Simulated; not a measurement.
Level of theory: DFT PBE, scalar-relativistic, plane waves, PAW. Settings: cutoff 420 eV, Γ-centred meshes spaced at most about 0.3 Å⁻¹, and about 0.25 Å⁻¹ or finer for metals (2π included), Gaussian smearing. No spin polarisation.

Temperature and zero-point effects are left out.

Compare these two cells of TaH, each relaxed at this level.

1.

```
CELL_PARAMETERS angstrom
3.38786 0.00000 0.00000
0.00000 3.38786 0.00000
0.00000 0.00000 3.61866
ATOMIC_POSITIONS crystal
Ta 0.00000 0.50000 0.26440
Ta 0.50000 0.00000 0.73560
H 0.00000 0.00000 0.00000
H 0.50000 0.50000 0.00000
```

2.

```
CELL_PARAMETERS angstrom
1.75394 -2.41747 0.00000
1.75394 2.41747 0.00000
0.00000 0.00000 4.88089
ATOMIC_POSITIONS crystal
Ta 0.50000 0.00000 0.50000
Ta 0.00000 0.50000 0.00000
H 0.00000 0.00000 0.25000
H 0.00000 0.00000 0.75000
```

**Question.** Which is lower in energy, and by how much?

**Answer.** Cell 2 is lower, by 14 meV/atom. Cell 1 has the litharge type, space group P4/nmm (No. 129), 10.4 Å³/atom and no gap on its mesh; cell 2 has space group Cccm (No. 66), 10.3 Å³/atom and no gap. In cell 1, Ta has 4 H at 1.95 Å and 8 Ta at 2.94–3.07 Å; H has 4 Ta at 1.95 Å and 4 H at 2.40 Å. In cell 2, Ta has 4 H at 1.93 Å and 8 Ta at 2.99–3.01 Å; around H lie 4 Ta at 1.93 Å. Origin: cell 1, invented; cell 2, invented, then shaken at random and relaxed again.

The k mesh leaves some 4 meV/atom of noise in the energy of each metallic cell. These runs have no spin–orbit coupling, which can matter for Ta. With hydrogen, zero-point motion can shift such differences by 10 meV/atom or more. Cells relaxed within their symmetry can be saddle points.
